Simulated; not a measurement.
Method: DFT PBE, scalar-relativistic, plane waves, PAW. All cells share a 420 eV cutoff and Γ-centred k meshes spaced at most about 0.3 Å⁻¹ (about 0.25 or finer for metals, 2π included). No spin polarisation.

Temperature and zero-point effects are left out.

Two forms of Al4BSbP2 were relaxed alike.

1.

```yaml
crystal:
  lattice:
    - [-2.65677, 2.65677, 5.91228]
    - [2.65677, -2.65677, 5.91228]
    - [2.65677, 2.65677, -5.91228]
  atoms:
    - { symbol: Al, position: [0.16786, 0.16786, 0.59561] }
    - { symbol: Al, position: [0.83214, 0.42775, 0.00000] }
    - { symbol: Al, position: [0.57225, 0.57225, 0.40439] }
    - { symbol: Al, position: [0.42775, 0.83214, 0.00000] }
    - { symbol: B, position: [0.50000, 0.50000, 0.00000] }
    - { symbol: Sb, position: [0.00000, 0.00000, 0.00000] }
    - { symbol: P, position: [0.75000, 0.25000, 0.50000] }
    - { symbol: P, position: [0.25000, 0.75000, 0.50000] }
```

2.

```yaml
crystal:
  lattice:
    - [5.32672, 0.00000, 0.00000]
    - [0.00000, 5.32672, 0.00000]
    - [0.00000, 0.00000, 5.90778]
  atoms:
    - { symbol: Al, position: [0.21093, 0.78907, 0.74264] }
    - { symbol: Al, position: [0.78907, 0.21093, 0.74264] }
    - { symbol: Al, position: [0.78907, 0.78907, 0.25736] }
    - { symbol: Al, position: [0.21093, 0.21093, 0.25736] }
    - { symbol: B, position: [0.00000, 0.00000, 0.00000] }
    - { symbol: Sb, position: [0.50000, 0.50000, 0.00000] }
    - { symbol: P, position: [0.00000, 0.50000, 0.50000] }
    - { symbol: P, position: [0.50000, 0.00000, 0.50000] }
```

**Question.** Which would you expect to be lower, and how large is the difference?

**Answer.** Cell 1 is lower, by 40 meV/atom. Cell 1 has space group I-42m (No. 121), 20.9 Å³/atom and no gap on its mesh; cell 2 has space group P-42m (No. 111), 21.0 Å³/atom and no gap. Counting B, P or Sb atoms around Al (for each partner element, those within 1.25 times its shortest distance or 1.15 times the sum of covalent radii, where it is the nearest in units of that sum or under 1.3), cell 1 and cell 2 both have Al 4. Both come from invented guesses.

Spin–orbit coupling, which can matter for Sb, is left out. Cells relaxed within their symmetry can be saddle points.
